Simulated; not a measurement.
# Gap and volume across the zincblende alloy of GaAs and InP

Calculated with an electronic-structure code (density functional theory, PAW, plane waves); no spin–orbit coupling unless a column names it. Quasirandom supercells of 64 atoms; x is the share of InP. The table shows one arrangement for each x. Volume and atoms (shape held) relaxed with PBEsol at the single k point (½, ½, ½); gaps are single points at Γ of the supercell, onto which other points of the small cell's zone fold.

A dash: not run, or no gap in that cell.

Both sublattices are mixed, each on its own; grown samples of such alloys keep short-range order that these cells lack, and the gap scatters with the arrangement.

```tsv
x	volume per atom (Å³)	r²SCAN gap (eV)	HSE06 gap (eV)
0.375	23.70	0.91	1.34
0.438	23.88	0.84	1.27
0.500	24.05	–	1.21
0.812	24.91	0.99	1.38
0.875	25.09	–	1.42
```

Task: Estimate the HSE06 gap and the volume of a cell at x = 0.562.

Result: A line between the neighbours at x = 0.500 and 0.812 gives 1.24 eV. A straight line through the volumes, 22.66 + 2.77·x, gives 24.22 Å³. The run gave 1.25 eV and 24.20 Å³ per atom.

r²SCAN lies 0.42 eV under HSE06 on average here.

The volume grows almost linearly with InP content because the larger size of In compared with Ga outweighs the smaller size of P compared with As. The HSE06 gap instead falls to 1.21 eV at x = 0.500 and is higher again on the InP-rich side. Mixing both sublattices creates In–As and Ga–P bonds that neither parent compound has. The valence edge then probably keeps much of its As p character while In s states pull the conduction edge down, a combination that favours a narrow gap; local strain from unequal bond lengths may add to this.

The new cell fits this picture, but its close match to the interpolated gap is no test of the curvature. A smoothly upward-curving gap would lie below the straight line between the neighbours, whereas the computed 1.25 eV lies marginally above it. The data therefore support a reduced gap at intermediate composition, but without the end members calculated alike they don't fix a bowing parameter.

Run times: 19 of the runs behind this (inputs of 64 atoms) took 5.4 to 59 s of wall time each (median 9.2 s), on one NVIDIA GB300 GPU, with 8 threads of Arm Neoverse V2. Among them: r2SCAN single point (4 runs), 5.4 to 8.5 s each; HSE06 single point (7 runs), 43 to 59 s each. Launch command of the longest: `dft run in.yaml --threads 8 --pin off --max-ram 118750MiB --runs-dir r --events-out ev --progress --plain --backend cuda --devices 0,`. This isn't a like-for-like benchmark. The hosts were shared, and the program was a development build.
